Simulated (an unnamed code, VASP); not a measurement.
One calculation of MgZn3O4, two programs

```xyz
8
Lattice="4.5983 0.0000 0.0000 0.0000 4.5983 0.0000 0.0000 0.0000 4.5983" Properties=species:S:1:pos:R:3 pbc="T T T"
Mg    2.2991    2.2991    2.2991
Zn    2.2991    0.0000    0.0000
Zn    0.0000    0.0000    2.2991
Zn    0.0000    2.2991    0.0000
O     1.1496    3.4487    1.1496
O     1.1496    1.1496    3.4487
O     3.4487    3.4487    3.4487
O     3.4487    1.1496    1.1496
```

Alike in both runs: task single point; functional PBE; k mesh 4 × 4 × 4; occupations gaussian, width 0.1 eV; no spin polarisation.

|  | VASP | unnamed code |
| --- | --- | --- |
| version | VASP 6.6.1 | unnamed code |
| potentials or method | VASP PAW PBE potentials, release 64 (Mg, Zn, O) | scalar-relativistic, plane waves, PAW |
| plane-wave cutoff (eV) | 520 | 420 |
| valence electrons in the cell | 62 | 70 |

|  | VASP | unnamed code | unnamed code less VASP |
| --- | --- | --- | --- |
| gap on the k mesh at the Fermi level (eV) | 1.28 | 1.29 | +0.014 |
| least direct gap on the mesh (eV) | 1.28 | 1.29 | +0.014 |
| pressure (GPa) | 1.9 | 1.3 | -0.61 |
| rms of the force components (eV/Å) | 0.114 | 0.086 | -0.0287 |

With one functional, cell and mesh, what is left measures potentials, basis and numerics. The two sets of potentials don't hold the same shells in valence.

PBE gaps usually lie below the measured ones, often by a third to a half.

How long it took:

- unnamed code: 7.9 s of wall time on 1 thread of an Intel Xeon at 2.5 GHz (Skylake/Cascade Lake), started by `dft run input.yaml --threads 1 --pin off --max-ram 2560MiB --backend cpu --events-out ev --progress --plain --runs-dir out`.

Each time is that of a single run on a host shared with other jobs, which can slow it. A run may also have computed things that aren't shown. The unnamed code was a development build. These times show the scale of the cost.
